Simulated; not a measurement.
# LaN (zincblende): exact exchange against the cheap answer (a further series)

An exercise on one series of results from a longer session: the logs are not shown, and one member is left open.

Computed with an electronic-structure code (DFT at several levels, plane waves, PAW, unless a step's input says otherwise).

2 further runs of the same task are left out: 2 set aside as unsound or not needed.

### The system as given

The structure is cubic, space group F-43m (No. 216). The conventional cell has a = 5.613 Å, b = 5.613 Å, c = 5.613 Å, α = 90.00°, β = 90.00°, γ = 90.00°. La (site symmetry -43m) is surrounded by 4 N at 2.43 Å. N (site symmetry -43m) is surrounded by 4 La at 2.43 Å.

Structure file:

```cif
data_structure
_symmetry_space_group_name_H-M 'P 1'
_symmetry_Int_Tables_number 1
_cell_length_a 3.9690
_cell_length_b 3.9690
_cell_length_c 3.9690
_cell_angle_alpha 60.000
_cell_angle_beta 60.000
_cell_angle_gamma 60.000
_cell_volume 44.21
loop_
_atom_site_label
_atom_site_type_symbol
_atom_site_fract_x
_atom_site_fract_y
_atom_site_fract_z
_atom_site_occupancy
La1 La 0.00000 0.00000 0.00000 1
N1 N 0.25000 0.25000 0.25000 1
```

An earlier run at PBE left this cell at 22.105 Å³/atom and 0.00 GPa (8×8×8 mesh), gap on the mesh 1.17 eV.

All runs below keep this geometry.

Levels to run, all on a 4×4×4 mesh: PBE0 form (fraction 0.05); PBE0 + D4; PBE0 form (fraction 0.1); HSE06 form (fraction 0.1). Hardware: 4 threads of Arm Neoverse N1, shared host.

An earlier series ran PBE on this mesh: volume 22.105 Å³/atom, pressure -0.24 GPa, mesh gap 1.18 eV.

The first run:

input.yaml

```yaml
crystal:
  lattice:
    - [0.0, 2.8064815652, 2.8064815652]
    - [2.8064815652, 0.0, 2.8064815652]
    - [2.8064815652, 2.8064815652, 0.0]
  atoms:
    - { symbol: La, position: [0.0, 0.0, 0.0] }
    - { symbol: "N", position: [0.25, 0.25, 0.25] }
basis:
  ecutwfc: 420
  ecutrho_ratio: 4
kpoints:
  mp_grid: { grid: [4, 4, 4] }
hamiltonian:
  xc: { exchange: pbe, correlation: pbe, exx: { coeff: 0.05 } }
scf:
  occupations: { method: gaussian, width: 0.05 }
  n_extra_bands: 9
output:
  forces: true
  stress: true
  eigenvalues: true
  populations: true
  hubbard: { sites: [{ species: La, l: f }] }
  dos: { projected: true, de: 0.02 }
```

Started as:

```bash
$ dft run input.yaml --threads 4 --pin off --max-ram 6144MiB --backend cpu --events-out ev --progress --plain --runs-dir out
```

Among the steps run: PBE0 form (fraction 0.05); PBE0 + D4; PBE0 form (fraction 0.1); HSE06 form (fraction 0.1).

One of the session's tables, all rows but one given; the rest of the session is left out.

It belongs to the step «The sweep». 

| level | gap on the mesh (eV) | pressure (GPa) |
| --- | --- | --- |
| PBE (earlier series) | 1.18 | -0.2 |
| PBE0 form (fraction 0.05) | 1.51 | -0.4 |
| PBE0 + D4 | 2.85 | -3.5 |
| PBE0 form (fraction 0.1) | ? | ? |
| HSE06 form (fraction 0.1) | 1.57 | -0.7 |

**Question.** Estimate the row for PBE0 form (fraction 0.1).

**Answer.** gap on the mesh (eV): 1.84; pressure (GPa): -0.6. In the column «gap on the mesh (eV)» it lies between HSE06 form (fraction 0.1) (1.57) and PBE0 + D4 (2.85).

Against 1.18 eV at PBE, the runs with exact exchange give 1.51 (PBE0 form (fraction 0.05)) to 2.85 eV (PBE0 + D4). Levels with a dispersion term owe part of their pull to it. Gaps are over this coarse mesh alone, and total energies of different levels can't be compared. The program warned that the SCF threshold is loose for the stress of this hybrid run.

To keep in mind: Warnings in the runs' records: stress scf threshold loose, stress exchange threshold loose.

Run times: 6 timed runs behind this (inputs of 2 atoms) needed 0.98 to 11 s of wall time each (median 9.6 s), on 4 threads of Arm Neoverse N1. The machines were shared, and the program was a development build.
